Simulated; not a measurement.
The guess for SiMo₃ was proposed by analogy with related compounds (P6_3/mmc, No. 194). Its size is a guess.

```
CELL_PARAMETERS angstrom
5.55000 0.00000 0.00000
-2.77500 4.80644 0.00000
0.00000 0.00000 4.50000
ATOMIC_POSITIONS crystal
Si 0.33333 0.66667 0.25000
Si 0.66667 0.33333 0.75000
Mo 0.66660 0.83330 0.75000
Mo 0.16670 0.33340 0.75000
Mo 0.16670 0.83330 0.75000
Mo 0.83330 0.66660 0.25000
Mo 0.33340 0.16670 0.25000
Mo 0.83330 0.16670 0.25000
```

Method: DFT PBE, scalar-relativistic, plane waves, PAW. Cutoff 420 eV, Gaussian smearing, Γ-centred meshes. Cell and atoms relax first on a coarse mesh, the cell is then made exact in the group found at 0.06 to 0.08 Å, and last on a converged mesh; the steps can't lower the symmetry of their start. No spin polarisation.

A guess keeps its type if space group and coordination stay and the shape of the cell changes little (axis ratios within about 15 %, angles within 6°); the volume may change.

**Question.** Does this structure survive the relaxation?

**Answer.** It keeps its type. The symmetry stays P6_3/mmc (No. 194). The end has the Ni3Sn (D0_19) type. The volume per atom stays near 15.0 Å³. The shortest distance goes from 2.76 Å (Si–Mo and Mo–Mo) to 2.70 Å (Mo–Mo). The ratio c/a of the conventional cell changes by a factor of 1.07. Counting neighbours within 15 % of an atom's shortest distance, the start has Mo 12, Si 12 and the end Mo 12, Si 12.

Formation energies are uncorrected and refer to the elements' standard structures at the same level.

**Question.** At what energy does it end?

**Answer.** −0.08 eV/atom.

The last run used a 6×6×8 mesh (in the run's order of axes) for its 8-atom cell and Gaussian smearing of 0.10 eV. Symmetry constrained the relaxation, so the result can be a saddle point. Another cell of the same search, in Pm-3n, lies 231 meV/atom lower, so this cell isn't the stable form at this level.

Wall-clock times with 8 atoms in the input, where recorded: PBE single point, 46 s; PBE cell relaxation (3 runs), 36 to 86 s each. They ran on one thread of Intel Xeon at 2.7 GHz. Launch command: `dft run input.yaml --threads 1 --pin off --max-ram 2560MiB --backend cpu --events-out ev --progress --plain --runs-dir out`. The times give a sense of scale, and aren't a controlled comparison. The hosts were shared with other jobs. The program was a development build.
